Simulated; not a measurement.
# Li started in the widest void in rocksalt CdO, 65 atoms, charge +1

All numbers come from an electronic-structure code (PAW, plane waves, no spin–orbit coupling) at the single k point (¼, ¼, ¼) without its symmetry partners. The atoms were relaxed with PBEsol in a fixed cell; other functionals are single points on those atoms unless said otherwise. The valence top and gap of the host come from its small cell on a dense mesh, with the band extrema sought between the mesh points, lined up by the mean potential, PBEsol gap 0.00 eV, HSE06 gap 0.92 eV. The charge correction uses an assumed dielectric constant of 21.

Cell: a = 9.381 Å, b = 9.381 Å, c = 9.381 Å, α = 90.00°, β = 90.00°, γ = 90.00°.

Nearest atoms after relaxation, from the placed atom (for vacancies from the middle of the vacant sites): O at 1.91 Å, O at 1.91 Å, O at 1.91 Å, O at 1.91 Å, Cd at 2.30 Å, Cd at 2.31 Å, Cd at 2.31 Å, Cd at 2.31 Å.

Chemical potentials μ are those of reference phases of the elements at zero temperature by the same functional (the usual solids, diamond for C, grey Sn, and the molecules H2, N2, O2, F2, Cl2, Br2 and S8).

```csv
functional,E(defect) − E(host) − Σ nμ + q·E_VBM (eV),monopole (eV),alignment (eV),formation energy at E_F = VBM (eV),moment (μB),"wall time, shared host"
PBEsol,-1.39,0.10,0.03,-1.26,0 (no spin),5.5 s on NVIDIA GB300 (relaxation)
HSE06,-2.13,0.10,0.03,-2.00,0 (no spin),28 s on NVIDIA GB300
```

Task: How does the monopole term follow by hand for this cubic cell?

Result: q²·α·e²/(4πε₀)/(2εL) with the Madelung constant α = 2.837 and e²/4πε₀ = 14.40 eV·Å: 1 × 2.837 × 14.40 / (2 × 21 × 9.381) = 0.10 eV.

HSE06 one-electron levels near the gap (the ten most localised at most), from the host's valence top, not corrected for the charge's images:

```tsv
level (eV)	spin	filling	atoms sharing it	element of the atom with most weight
-0.21	both	2.00	37.0	spread
-0.21	both	2.00	37.1	spread
-0.16	both	2.00	29.7	spread
-0.16	both	2.00	32.0	spread
-0.16	both	2.00	37.4	spread
```

All elements are taken at their own reference at once; growth conditions shift these energies, within the limits that competing phases set.

One k point and a cell of this size can leave errors of several tenths of an eV in such numbers.
